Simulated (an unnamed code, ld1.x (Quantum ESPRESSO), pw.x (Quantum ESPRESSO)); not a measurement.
## pw.x on bcc As: one setting changed

Potential: PAW, ld1.x (Quantum ESPRESSO) 7.5, PBE; core [Ar] 3d10, reference 4s1.75 4p3.25; waves: 4s (bound): rcut 1.45, rcutus 1.65 bohr; 4s channel at 1 Ry: rcut 1.45, rcutus 1.65 bohr; 4p (bound): rcut 1.35, rcutus 1.85 bohr; 4p channel at 1.75 Ry: rcut 1.35, rcutus 1.85 bohr; 4d channel at 0.35 Ry: rcut 1.55, rcutus 1.85 bohr; local part: all-electron potential smoothed inside 1.40 bohr (lloc = -1); core correction: Bessel-smoothed model core inside 1.05 bohr; augmentation: PSQ, inside the norm-conserving radii.

The reference run (k-mesh 14³, cutoffs 40/320 Ry, Fermi–Dirac 0.01 Ry, mixing_beta 0.4, conv_thr 1e-9, no spin) gives -0.85 GPa at 19.100 Å³/atom, where all-electron LAPW gives -0.22 GPa. This run, with its own iteration cap, changes ecutwfc to 3, a wrong or extreme entry chosen on purpose.

```
&control
  calculation='scf', prefix='x', pseudo_dir='./', outdir='./tmp', tstress=.true., disk_io='none'
/
&system
  ibrav=0, nat=1, ntyp=1, ecutwfc=3, ecutrho=320, nbnd=9,
  occupations='smearing', smearing='fd', degauss=0.01
/
&electrons
  conv_thr=1e-09, mixing_beta=0.4, electron_maxstep=70
/
ATOMIC_SPECIES
As 1.0 As.UPF
CELL_PARAMETERS angstrom
  -1.68393165 1.68393165 1.68393165
  1.68393165 -1.68393165 1.68393165
  1.68393165 1.68393165 -1.68393165
ATOMIC_POSITIONS crystal
As 0.0000 0.0000 0.0000
K_POINTS automatic
14 14 14 0 0 0
```

```bash
pw.x < As.scf.in > As.scf.out
```

Q: How does the run end?

A: It stops with "memory_report: more bands than PWs!".

```
Message from routine setup:
     using ibrav=0 with symmetry is DISCOURAGED, use correct ibrav instead
     lattice parameter (alat)  =       5.5117  a.u.
     unit-cell volume          =     128.8932 (a.u.)^3
     number of electrons       =         5.00
     number of Kohn-Sham states=            9
     kinetic-energy cutoff     =       3.0000  Ry
     charge density cutoff     =     320.0000  Ry
     scf convergence threshold =      1.0E-09
     Exchange-correlation= SLA  PW   PBX  PBC
     number of k points=   104  Fermi-Dirac smearing, width (Ry)=  0.0100
     Error in routine memory_report (1):
     more bands than PWs!
```

The run took about 0.1 s on one core of a shared host (Neoverse-V1, 64 threads, 251 GiB, load 30).
